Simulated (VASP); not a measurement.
**ZnSiP2 (distorted II-IV-V2 ordering on zincblende lattice), PBE single-point calculation: the unnamed code's output and VASP's**

```
Zn Si P
1.0
     1.84500    1.01730    6.30770
    -1.99370    1.02350    6.35220
    -0.06900   -2.29990    6.37580
Zn Si P
1 1 2
Direct
  0.01310 0.96460 0.02470
  0.48520 0.49560 0.52360
  0.36300 0.40080 0.34950
  0.86500 0.90300 0.85120
```

The unnamed code printed

```
SCF 1 converged in 8 iterations: F = -5466.282168 eV  dr2 = 2.92e-8
  greatest PAW one-centre occupation: 0.982 electrons in one spin orbital (limit 2), on the Zn atom at site 0 (counted from 0), in its partial waves of l = 2
SCF converged after 8 iterations
Free energy (F): -5466.282168 eV
Harris-Foulkes:  -5466.282168 eV  (|F-HF|=7.82e-9)
Internal energy: -5466.279719 eV  (E = F + TS)
E sigma→0 (E₀):  -5466.280943 eV
Entropy (-TS):   -0.002448 eV (-0.612 meV/atom)
Fermi energy:    6.626334 eV
--- Per-component energies (eV) ---
  E_band       = 12.784746
  E_kinetic    = 309.670551
  E_local      = -2378.281701  (includes V_loc(G=0)·N_el)
  E_nonlocal   = 702.356770
  E_hartree    = 1002.723197
  E_xc         = -315.192148
  E_vxc        = -219.923767  (∫ρ·V_xc dr)
  E_paw        = -3474.515240  (= ΣΔE_a)
  E_vpaw       = -406.480110  (= ΣTr[D̂ρ^β])
  E_aug_tail   = -0.000353  (compensation charges beyond the density's cutoff)
  E_ewald      = -1313.040796
  E_smearing   = -0.002448  (= −TS)
  E_closure    = 0.000000  (closes the sum)
  Σ components = -5466.282168   (vs F -5466.282168, Δ=0.00e0)
--- Forces (eV/Å), atoms counted from 1 ---
  atom   1  Zn    -2.01389177     1.28496464    -0.06396164
  atom   2  Si    -0.70316442     1.16895381    -2.47261569
  atom   3  P      2.04491533    -1.45748481     1.82960311
  atom   4  P      0.67213221    -0.99642521     0.70696335
  max |Σ_I F_I| component: 1.09e-5 eV/Å
--- Stress (GPa, compression-positive) ---
        6.873811      -5.179758       3.279057
       -5.179758      -3.005172      -0.455909
        3.279057      -0.455909      -6.716894
  P = ⅓ Tr σ = -0.9494 GPa (-9.494 kbar)
--- Band table (eV; the first three rows and the last of 112) ---
  k-point 0: bands = ["-6.8667", "-4.2376", "-0.6139", "-0.4698", "-0.3197", "-0.2128", "-0.1610", "-0.0778", "3.2126", "4.2366", "6.0296", "6.4199", "6.8538", "7.3137", "8.1107", "8.8621", "8.9677", "10.2986"]
  k-point 1: bands = ["-6.5848", "-4.0721", "-0.6113", "-0.4823", "-0.3357", "-0.1960", "-0.1722", "0.1482", "2.3369", "3.0209", "5.4048", "5.8779", "6.4815", "7.1379", "8.8600", "9.3227", "9.7934", "10.8090"]
  k-point 2: bands = ["-5.8258", "-3.7735", "-0.9096", "-0.4833", "-0.3936", "-0.2257", "-0.1280", "0.1158", "1.6891", "2.4802", "3.3649", "4.5094", "5.7406", "6.6948", "9.6860", "10.4383", "11.2087", "11.3388"]
  k-point 111: bands = ["-6.7370", "-4.6572", "-0.7293", "-0.5527", "-0.4667", "-0.1942", "-0.1581", "2.3404", "2.8111", "3.2986", "4.2956", "6.3631", "6.5444", "7.0272", "8.4287", "9.3284", "9.9889", "11.7348"]
```

Each program uses its own PAW datasets. VASP's cell holds 26 valence electrons and the unnamed code's 26. The unnamed code's stress includes a Pulay correction; VASP's doesn't.

**Question.** What does VASP give for the same cell and level of theory?

**Answer.** gap between bands v and c on the k mesh -0.88 eV (bands overlap: a metal); least direct gap on the k mesh 0.29 eV; pressure -0.9 GPa; largest force 3.13 eV/Å.

From OUTCAR

```
k-points           NKPTS =    112   k-points in BZ     NKDIM =    112   number of bands    NBANDS=     21

   NELECT =      26.0000    total number of electrons

   dimension x,y,z NGX =    50 NGY =   50 NGZ =   50
   dimension x,y,z NGXF=   100 NGYF=  100 NGZF=  100

  energy-cutoff  :      520.00
  volume of cell :       80.85
      direct lattice vectors                 reciprocal lattice vectors
     1.845000000  1.017300000  6.307700000     0.261417640  0.151805268  0.057588813
    -1.993700000  1.023500000  6.352200000    -0.259662794  0.150883186  0.051616975
    -0.069000000 -2.299900000  6.375800000     0.000076219 -0.300508526  0.048443442

 k-points in reciprocal lattice and weights: KPOINTS created by Atomic Simulation Env
   0.00000000  0.00000000  0.00000000       0.005
   0.16666667 -0.00000000 -0.00000000       0.009
   0.33333333 -0.00000000  0.00000000       0.009
   0.50000000 -0.00000000  0.00000000       0.005
  -0.00000000  0.16666667  0.00000000       0.009
   0.16666667  0.16666667 -0.00000000       0.009
   0.33333333  0.16666667  0.00000000       0.009
   0.50000000  0.16666667  0.00000000       0.009
   ...

 E-fermi :   4.5426

 k-point     1 :       0.0000    0.0000    0.0000
  band No.  band energies     occupation
      1      -8.9508      2.00000
      2      -6.3188      2.00000
      3      -2.7254      2.00000
      4      -2.5855      2.00000
      5      -2.4346      2.00000
      6      -2.3262      2.00000
      7      -2.2807      2.00000
      8      -2.1761      2.00000
      9       1.1300      2.00000
     10       2.1496      2.00000
     11       3.9491      2.00000
     12       4.3304      1.99995
     13       4.7679      0.00003
     14       5.2292      0.00000
     15       6.0266      0.00000
     16       6.7787      0.00000
     17       6.8864      0.00000
     18       8.2244      0.00000
     19       9.6238      0.00000
     20      10.1495      0.00000
     21      11.9012      0.00000

 k-point     2 :       0.1667   -0.0000   -0.0000
  band No.  band energies     occupation
      1      -8.6559      2.00000
      2      -6.1527      2.00000
      3      -2.7206      2.00000
      4      -2.5811      2.00000
      5      -2.4503      2.00000
      6      -2.3562      2.00000
      7      -2.2839      2.00000
      8      -1.9639      2.00000
      9      -0.1103      2.00000
     10       1.3857      2.00000
     11       3.3170      2.00000
     12       3.6710      2.00000
     13       4.5133      1.62574
     14       5.2380      0.00000
     15       6.6101      0.00000
     16       7.2457      0.00000
     17       7.6126      0.00000
     18       8.7562      0.00000
     19       9.8120      0.00000
     20      10.6684      0.00000
     21      11.8144      0.00000

 k-point     3 :       0.3333   -0.0000    0.0000
  band No.  band energies     occupation
      1      -7.8443      2.00000
      2      -5.8451      2.00000
      3      -3.1966      2.00000
      4      -2.5906      2.00000
      5      -2.5623      2.00000
      6      -2.3543      2.00000
      7      -2.2595      2.00000
      8      -2.0908      2.00000
      9      -0.4300      2.00000
     10       0.7455      2.00000
     11       1.2071      2.00000
     12       2.4853      2.00000
     13       3.7503      2.00000
     14       4.8608      0.00000
     15       7.2722      0.00000
     16       8.3633      0.00000
     17       9.1360      0.00000
     18       9.3789      0.00000
     19      10.0664      0.00000
     20      10.9249      0.00000
     21      11.7858      0.00000

 k-point     4 :       0.5000   -0.0000    0.0000
  band No.  band energies     occupation
      1      -7.1135      2.00000
      2      -5.8893      2.00000
      3      -3.9910      2.00000
      4      -2.5950      2.00000
      5      -2.5656      2.00000
      6      -2.3305      2.00000
      7      -2.2515      2.00000
      8      -1.8363      2.00000
      9      -0.2691      2.00000
     10       0.4297      2.00000
     11       1.0431      2.00000
     12       1.2348      2.00000
     13       3.4287      2.00000
     14       4.5883      0.18533
     15       7.3817      0.00000
     16       8.0959      0.00000
     17       9.5877      0.00000
     18       9.8209      0.00000
     19      10.1823      0.00000
     20      11.1161      0.00000
     21      12.2667      0.00000

 ...

  Total        3.4759725     -1.4992113     -3.3714599     -2.6175758     -0.2299783      1.6555446
  in kB       68.8840058    -29.7101538    -66.8128599    -51.8729969     -4.5575231     32.8082406
  external PRESSURE =      -9.2130026 kB  Pullay stress =       0.0000000 kB

 POSITION                                       TOTAL-FORCE (eV/Angst)
 -----------------------------------------------------------------------------------
     -1.90066      0.94379      6.36745        -2.020997      1.289374     -0.058557
     -0.12901     -0.20339      9.54702        -0.699571      1.165566     -2.476016
     -0.15346     -0.02432      7.06400         2.053448     -1.463780      1.845972
     -0.26312     -0.15349     16.61928         0.667120     -0.991161      0.688601
 -----------------------------------------------------------------------------------
    total drift:                               -0.000068     -0.000131     -0.000278

  FREE ENERGIE OF THE ION-ELECTRON SYSTEM (eV)
  ---------------------------------------------------
  free  energy   TOTEN  =       -17.3411419780 eV

  energy  without entropy=      -17.3387116597  energy(sigma->0) =      -17.33992682
```

Run time: the PBE single point behind this (4 atoms in its input) took 6 min of wall time on one MPI rank of Intel Xeon Platinum 8488C. The command was `mpirun -np 1 vasp_std`. The host was shared with other jobs, which can slow a run.
